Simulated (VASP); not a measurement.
# TePt (P-6m2) in VASP: notebook

The runs below take TePt through atomic charges, electron localisation function, with PBE.

All numbers are computed with VASP 6.6.1; they aren't measurements. Logs are shortened: lines on timing, memory, paths and dates and some standing lists are left out, and cuts for length are marked.

**1. Starting point**

Symmetry: P-6m2, No. 187, hexagonal system. Conventional cell: a = 3.955 Å, b = 3.955 Å, c = 3.860 Å, α = 90.00°, β = 90.00°, γ = 120.00°. Pt (site symmetry -6m2) has 6 Te at 2.99 Å as nearest neighbours. Te (site symmetry -6m2) is surrounded by 6 Pt at 2.99 Å.

Measurements of this composition are mostly on another form, of space group No. 166.

**2. Atomic charges, PBE**

INCAR reads:

```
SYSTEM = TePt
ALGO = Normal
EDIFF = 1E-6
ENCUT = 520
GGA = PE
ISIF = 2
ISMEAR = 0
LASPH = .True.
LCHARG = .False.
LORBIT = 11
LREAL = .False.
LWAVE = .False.
NELM = 80
PREC = Accurate
SIGMA = 0.02
```

KPOINTS reads:

```
k-points
0
Gamma
  8 8 7
  0 0 0
```

POSCAR reads:

```
TePt
1.0
    3.9548758500      0.0000000000      0.0000000000
   -1.9774379300      3.4250229600      0.0000000000
    0.0000000000      0.0000000000      3.8597628900
Pt Te
1 1
Direct
    0.0000000000      0.0000000000      0.0000000000
    0.6666666667      0.3333333333      0.5000000000
```

Potentials or basis: VASP PAW PBE potentials, release 64 (Pt, Te).

Command:

```sh
cat potpaw_PBE.64/Pt/POTCAR potpaw_PBE.64/Te/POTCAR > POTCAR
mpirun -np 1 vasp_std > vasp.out
```

OUTCAR:

```text
SYSTEM = TePt
   EDIFF = 1E-6
   ENCUT = 520
   GGA = PE
   ISIF = 2
   ISMEAR = 0
   LASPH = .True.
   LORBIT = 11
   LREAL = .False.
   NELM = 80
   PREC = Accurate

 ion  position               nearest neighbor table
   1  0.000  0.000  0.000-   2 2.99   2 2.99   2 2.99   2 2.99   2 2.99   2 2.99
   2  0.667  0.333  0.500-   1 2.99   1 2.99   1 2.99   1 2.99   1 2.99   1 2.99

  LATTYP: Found a hexagonal cell.
 ALAT       =     3.9548758500
 C/A-ratio  =     0.9759504562

  Lattice vectors:

 A1 = (   3.9548758500,   0.0000000000,   0.0000000000)
 A2 = (  -1.9774379300,   3.4250229600,   0.0000000000)
 A3 = (   0.0000000000,   0.0000000000,   3.8597628900)

Analysis of symmetry for initial positions (statically):
=====================================================================
 Subroutine PRICEL returns:
 Original cell was already a primitive cell.

 Routine SETGRP: Setting up the symmetry group for a
 hexagonal supercell.

 Subroutine GETGRP returns: Found 12 space group operations
 (whereof 12 operations were pure point group operations)
 out of a pool of 24 trial point group operations.

The static configuration has the point symmetry D_3h.

Analysis of symmetry for dynamics (positions and initial velocities):
=====================================================================
 Subroutine PRICEL returns:
 Original cell was already a primitive cell.

 Routine SETGRP: Setting up the symmetry group for a
 hexagonal supercell.

 Subroutine GETGRP returns: Found 12 space group operations
 (whereof 12 operations were pure point group operations)
 out of a pool of 24 trial point group operations.

The dynamic configuration has the point symmetry D_3h.

 Subroutine INISYM returns: Found 12 space group operations
 (whereof 12 operations are pure point group operations),
 and found     1 'primitive' translations

----------------------------------------------------------------------------------------

                                     Primitive cell

  volume of cell :      52.2826

  direct lattice vectors                    reciprocal lattice vectors
     3.954875850  0.000000000  0.000000000     0.252852438  0.145984423  0.000000000
    -1.977437930  3.425022960  0.000000000     0.000000000  0.291968846  0.000000000
     0.000000000  0.000000000  3.859762890     0.000000000  0.000000000  0.259083272

  length of vectors
     3.954875850  3.954875857  3.859762890     0.291968846  0.291968846  0.259083272

  position of ions in fractional coordinates (direct lattice)
     0.000000000  0.000000000  0.000000000
     0.666666667  0.333333333  0.500000000

  ion indices of the primitive-cell ions
   primitive index   ion index
                 1           1
                 2           2

----------------------------------------------------------------------------------------

 KPOINTS: k-points

Automatic generation of k-mesh.
 Grid dimensions read from file:
 generate k-points for:    8    8    7

 Generating k-lattice:

  Cartesian coordinates                     Fractional coordinates (reciprocal lattice)
     0.031606555  0.018248053  0.000000000     0.125000000  0.000000000  0.000000000
     0.000000000  0.036496106  0.000000000     0.000000000  0.125000000  0.000000000
     0.000000000  0.000000000  0.037011896     0.000000000  0.000000000  0.142857143

  Length of vectors
     0.036496106  0.036496106  0.037011896

  Shift w.r.t. Gamma in fractional coordinates (k-lattice)
     0.000000000  0.000000000  0.000000000

 Subroutine IBZKPT returns following result:
 ===========================================

 Found     40 irreducible k-points:

 Following reciprocal coordinates:
            Coordinates               Weight
  0.000000  0.000000  0.000000      1.000000
  0.125000  0.000000  0.000000      6.000000
  0.250000  0.000000  0.000000      6.000000
  0.375000  0.000000  0.000000      6.000000
  0.500000  0.000000  0.000000      3.000000
  0.125000  0.125000  0.000000      6.000000
[... 16 lines left out ...]
  0.250000  0.000000  0.285714     12.000000
  0.375000  0.000000  0.285714     12.000000
 [... further k-points ...]
   k-points           NKPTS =     40   k-points in BZ     NKDIM =     40   number of bands    NBANDS=     12
   number of dos      NEDOS =    301   number of ions     NIONS =      2
   total plane-waves  NPLWV =  27000
   dimension x,y,z NGX =    30 NGY =   30 NGZ =   30
   dimension x,y,z NGXF=    60 NGYF=   60 NGZF=   60
   ions per type =               1   1
   NGX,Y,Z   is equivalent  to a cutoff of  12.61, 12.61, 12.92 a.u.
   NGXF,Y,Z  is equivalent  to a cutoff of  25.22, 25.22, 25.84 a.u.
 SYSTEM =  TePt
   PREC   = accura    normal or accurate (medium, high low for compatibility)
   ISTART =      0    job   : 0-new  1-cont  2-samecut
   ICHARG =      2    charge: 1-file 2-atom 10-const
   ISPIN  =      1    spin polarized calculation?
   LNONCOLLINEAR =      F non collinear calculations
   LSORBIT =      F    spin-orbit coupling
   LASPH  =      T    aspherical Exc in radial PAW
   ENCUT  =  520.0 eV  38.22 Ry    6.18 a.u.   7.35  7.35  7.18*2*pi/ulx,y,z
   NELM   =     80;   NELMIN=  2; NELMDL= -5     # of ELM steps
   EDIFF  = 0.1E-05   stopping-criterion for ELM
   LREAL  =      F    real-space projection
   EDIFFG = 0.1E-04   stopping-criterion for IOM
   NSW    =      0    number of steps for IOM
   IBRION =     -1    ionic relax: 0-MD 1-quasi-New 2-CG
   NFREE  =      0    steps in history (QN), initial steepest desc. (CG)
   ISIF   =      2    stress and relaxation
   ISYM   =      2    0-nonsym 1-usesym 2-fastsym
   POTIM  = 0.5000    time-step for ionic-motion
   TEBEG  =    0.0;   TEEND  =   0.0 temperature during run
   PSTRESS=    0.0 pullay stress
   NELECT =      16.0000    total number of electrons
   NUPDOWN=      -1.0000    fix difference up-down
   EMIN   =  10.00;   EMAX   =-10.00  energy-range for DOS
   EFERMI =   0.00;   METHOD = LEGACY
   ISMEAR =     0;   SIGMA  =   0.02  broadening in eV -4-tet -1-fermi 0-gaus
   EFERMI_NEDOS =   21; number of points for ismear=-14 and -15
   IALGO  =     38    algorithm
   IMIX   =      4    mixing-type and parameters
     AMIX     =   0.40;   BMIX     =  1.00
     AMIX_MAG =   1.60;   BMIX_MAG =  1.00
  volume/ion in A,a.u.               =      26.14       176.41
  Fermi-wavevector in a.u.,A,eV,Ry     =   1.103221  2.084785 16.559603  1.217096
  Thomas-Fermi vector in A             =   2.239676
   LORBIT       =     11    0 simple, 1 ext, 2 COOP (PROOUT), +10 PAW based schemes
   GGA     = PE    functional components
   LHFCALC =     F    Hartree Fock is set to
   AEXX    =    0.0000 exact exchange contribution
   IVDW    =     0    specifies the selected vdW correction
   LEPSILON=     F    determine dielectric tensor
   LRPA    =     F    only Hartree local field effects (RPA)
 non-spin polarized calculation
 Gauss-broadening in eV      SIGMA  =   0.02
  energy-cutoff  :      520.00
  volume of cell :       52.28
 maximum number of plane-waves:      1431
 NGX is ok and might be reduce to    30
   NGX = 15   NGY = 15   NGZ = 15

 number of electron      16.0000002 magnetization

 Free energy of the ion-electron system (eV)
  ---------------------------------------------------
  ext. energy  EPLUGINS =         0.00000000
  ---------------------------------------------------
  free energy    TOTEN  =        -8.73893323 eV

  energy without entropy =       -8.73842923  energy(sigma->0) =       -8.73868123

 E-fermi :   6.6786     XC(G=0): -10.3021

 val. band max:        6.5985745135   @ k =   0.3750   0.0000   0.1429
 cond. band min:       6.6801616564   @ k =   0.2500   0.2500   0.2857
 fundamental gap:      0.0815871430
 Fermi energy:         6.6785945497

 k-point     1 :       0.0000    0.0000    0.0000
  band No.  band energies     occupation
      1      -5.9740      2.00000
      2       3.5212      2.00000
      3       3.5212      2.00000
      4       3.6114      2.00000
      5       4.5859      2.00000
      6       4.5859      2.00000
      7       5.1976      2.00000
      8       7.0952      0.00000
      9       7.5690      0.00000
     10       7.5690      0.00000
     11      12.7910      0.00000
     12      13.1607      0.00000

 k-point     2 :       0.1250    0.0000    0.0000
  band No.  band energies     occupation
      1      -5.8401      2.00000
      2       3.1072      2.00000
      3       3.6096      2.00000
      4       3.7387      2.00000
      5       4.0994      2.00000
      6       4.5706      2.00000
      7       5.8639      2.00000
      8       6.1144      2.00000
      9       7.2374      0.00000
     10       8.4817      0.00000
     11      12.4217      0.00000
     12      13.6084      0.00000

 k-point     3 :       0.2500    0.0000    0.0000
  band No.  band energies     occupation
      1      -5.4789      2.00000
      2       2.1613      2.00000
      3       3.5984      2.00000
      4       3.8571      2.00000
      5       3.8842      2.00000
      6       4.5341      2.00000
      7       5.3788      2.00000
      8       6.5448      2.00000
      9       6.8486      0.00000
     10       8.9824      0.00000
     11      12.3696      0.00000
     12      14.1617      0.00000

 k-point     4 :       0.3750    0.0000    0.0000
  band No.  band energies     occupation
      1      -5.0399      2.00000
      2       1.1664      2.00000
      3       3.2946      2.00000
      4       3.8868      2.00000
      5       4.1999      2.00000
      6       4.4981      2.00000
      7       5.2038      2.00000
      8       5.8757      2.00000
      9       7.7399      0.00000
     10       9.0574      0.00000
     11      12.2417      0.00000
     12      14.2144      0.00000

 k-point     5 :       0.5000    0.0000    0.0000
  band No.  band energies     occupation
      1      -4.8230      2.00000
      2       0.7319      2.00000
      3       3.1940      2.00000
      4       3.8404      2.00000
      5       4.4184      2.00000
      6       4.4834      2.00000
      7       5.2370      2.00000
      8       5.5450      2.00000
      9       8.1332      0.00000
     10       9.0636      0.00000
     11      12.0917      0.00000
     12      13.7632      0.00000
[... 228 lines left out ...]
      1      -5.4519      2.00000
      2       1.4853      2.00000
      3       3.6689      2.00000
      4       3.6689      2.00000
      5       4.3142      2.00000
      6       4.3142      2.00000
      7       4.6636      2.00000
      8       7.6833      0.00000
      9       7.6833      0.00000
     10       9.9580      0.00000
     11      13.8929      0.00000
     12      13.8942      0.00000

 k-point    22 :       0.1250    0.0000    0.2857
  band No.  band energies     occupation
      1      -5.3414      2.00000
      2       1.5959      2.00000
      3       3.4113      2.00000
      4       3.6121      2.00000
      5       4.2404      2.00000
      6       4.3701      2.00000
      7       4.8176      2.00000
      8       6.9626      0.00000
      9       7.6263      0.00000
     10      10.5160      0.00000
     11      12.8535      0.00000
     12      14.0542      0.00000

 k-point    23 :       0.2500    0.0000    0.2857
  band No.  band energies     occupation
      1      -5.0485      2.00000
      2       1.7922      2.00000
      3       2.8353      2.00000
      4       3.4450      2.00000
      5       4.1916      2.00000
      6       4.5728      2.00000
      7       5.0372      2.00000
      8       6.1490      2.00000
      9       7.4608      0.00000
     10      10.0828      0.00000
     11      12.1235      0.00000
     12      14.1971      0.00000

 k-point    24 :       0.3750    0.0000    0.2857
  band No.  band energies     occupation
      1      -4.7059      2.00000
      2       1.5610      2.00000
      3       2.6074      2.00000
      4       3.2688      2.00000
      5       4.3371      2.00000
      6       4.8501      2.00000
      7       5.1027      2.00000
      8       5.8760      2.00000
      9       7.2425      0.00000
     10       8.8820      0.00000
     11      11.5580      0.00000
     12      14.0130      0.00000

 [... further k-points ...]

------------------------ aborting loop because EDIFF is reached ----------------------------------------

  FORCE on cell =-STRESS in cart. coord.  units (eV):
  Direction    XX          YY          ZZ          XY          YZ          ZX
  --------------------------------------------------------------------------------------
  -------------------------------------------------------------------------------------
  Total       -3.2961738     -3.2961738     -4.9659422      0.0000000     -0.0000000      0.0000000
  in kB     -101.0098489   -101.0098492   -152.1791908      0.0000001     -0.0000000      0.0000000
  external PRESSURE =    -118.0662963 kB  Pullay stress =       0.0000000 kB

 VOLUME and BASIS-vectors are now :
 -----------------------------------------------------------------------------
  energy-cutoff  :      520.00
  volume of cell :       52.28
      direct lattice vectors                 reciprocal lattice vectors
     3.954875850  0.000000000  0.000000000     0.252852438  0.145984423  0.000000000
    -1.977437930  3.425022960  0.000000000     0.000000000  0.291968846  0.000000000
     0.000000000  0.000000000  3.859762890     0.000000000  0.000000000  0.259083272

 POSITION                                       TOTAL-FORCE (eV/Angst)
 -----------------------------------------------------------------------------------
      0.00000      0.00000      0.00000         0.000000      0.000000      0.000000
      1.97744      1.14167      1.92988        -0.000000     -0.000000      0.000000
 -----------------------------------------------------------------------------------
    total drift:                               -0.000000      0.000000      0.000000

  FREE ENERGIE OF THE ION-ELECTRON SYSTEM (eV)
  ---------------------------------------------------
  free  energy   TOTEN  =        -8.7389332292 eV

  energy  without entropy=       -8.7384292275  energy(sigma->0) =       -8.73868123

 total charge

# of ion       s       p       d       tot
------------------------------------------
    1        0.562   0.254   8.131   8.947
    2        1.426   1.682   0.061   3.169
--------------------------------------------------
tot          1.988   1.936   8.192  12.116
```

Run time: 18 s. Hardware: 1 thread of Intel Xeon Platinum 8488C (Sapphire Rapids), shared host; peak memory 0.18 GiB.

What came out:

- Free energy: -8.7389 eV
- Pressure: -11.8 GPa
- Band gap on the k mesh: none (metal or under the smearing width)
- Valence electrons inside the program's atomic spheres: Pt 8.95; Te 3.17

Levels at points of the mesh, in eV from the Fermi level:
```
           k point  band 4  band 5  band 6  band 7  band 8  band 9  band 10  band 11  band 12
(0.00, 0.00, 0.00)   -3.07   -2.09   -2.09   -1.48    0.42    0.89     0.89     6.11     6.48
(0.50, 0.00, 0.00)   -2.84   -2.26   -2.20   -1.44   -1.13    1.45     2.39     5.41     7.08
```

Spin-orbit coupling is left out, which matters for the levels of Pt, Te.

**3. Electron localisation function, PBE**

INCAR reads:

```
SYSTEM = TePt
ALGO     = Normal         ! electronic algorithm
EDIFF    = 1E-6           ! SCF threshold, eV
ENCUT    = 520            ! plane-wave cutoff, eV
GGA      = PE             ! functional
ISIF     = 2              ! what is computed and relaxed
ISMEAR   = 0              ! smearing method
LASPH    = .TRUE.         ! aspherical terms in the spheres
LCHARG   = .TRUE.         ! write CHGCAR
LELF     = .TRUE.         ! ELF
LREAL    = .FALSE.        ! projectors in reciprocal space
LWAVE    = .FALSE.        ! write WAVECAR
NELM     = 60             ! most SCF steps
PREC     = Accurate       ! precision mode
SIGMA    = 0.02           ! smearing width, eV
```

KPOINTS reads:

```
k-points
0
G
  8 8 7
  0 0 0
```

POSCAR is that of step 2.

Potentials or basis: VASP PAW PBE potentials, release 64 (Pt, Te).

Command:

```sh
cat potpaw_PBE.64/Pt/POTCAR potpaw_PBE.64/Te/POTCAR > POTCAR
mpirun -np 1 vasp_std > vasp.out
```

Wall time 18 s (1 thread of Intel Xeon Platinum 8488C (Sapphire Rapids), shared host); peak memory 0.18 GiB.

Results (log left out):

* Free energy: -8.7389 eV
* Pressure: -11.8 GPa
* Band gap on the k mesh: none (metal or under the smearing width)

Stress tensor (GPa, compression positive):
```
-10.10   0.00   0.00
  0.00 -10.10   0.00
  0.00   0.00 -15.22
```

Levels at points of the mesh, in eV from the Fermi level:
| k point | band 4 | band 5 | band 6 | band 7 | band 8 | band 9 | band 10 | band 11 | band 12 |
| --- | --- | --- | --- | --- | --- | --- | --- | --- | --- |
| (0.00, 0.00, 0.00) | -3.07 | -2.09 | -2.09 | -1.48 | 0.42 | 0.89 | 0.89 | 6.11 | 6.48 |
| (0.50, 0.00, 0.00) | -2.84 | -2.26 | -2.20 | -1.44 | -1.13 | 1.45 | 2.39 | 5.41 | 7.08 |

**4. The reference run**

An earlier run on the cell as given: functional PBE; potentials or basis VASP PAW PBE potentials, release 64 (Pt, Te); cutoff 520 eV; k mesh 8 × 8 × 7; occupations fermi-dirac, width 0.05 eV; no spin polarisation.

* Pressure: -11.7 GPa
* Band gap on the k mesh: none (metal or under the smearing width)

**5. Overview**

```csv
task,smearing,gap on the mesh (eV),pressure (GPa)
atomic charges,gaussian 0.02 eV,none,-11.8
electron localisation function,gaussian 0.02 eV,none,-11.8
single point,fermi-dirac 0.05 eV,none,-11.7
```

Alike in all rows: level PBE; potentials or basis VASP PAW PBE potentials, release 64 (Pt, Te); no spin polarisation; cell as given; k mesh 8 × 8 × 7; cutoff (eV) 520.

Every run on the cell as given and a fine mesh finds a metal.

Absolute energies hang on the potentials; compare differences alone.
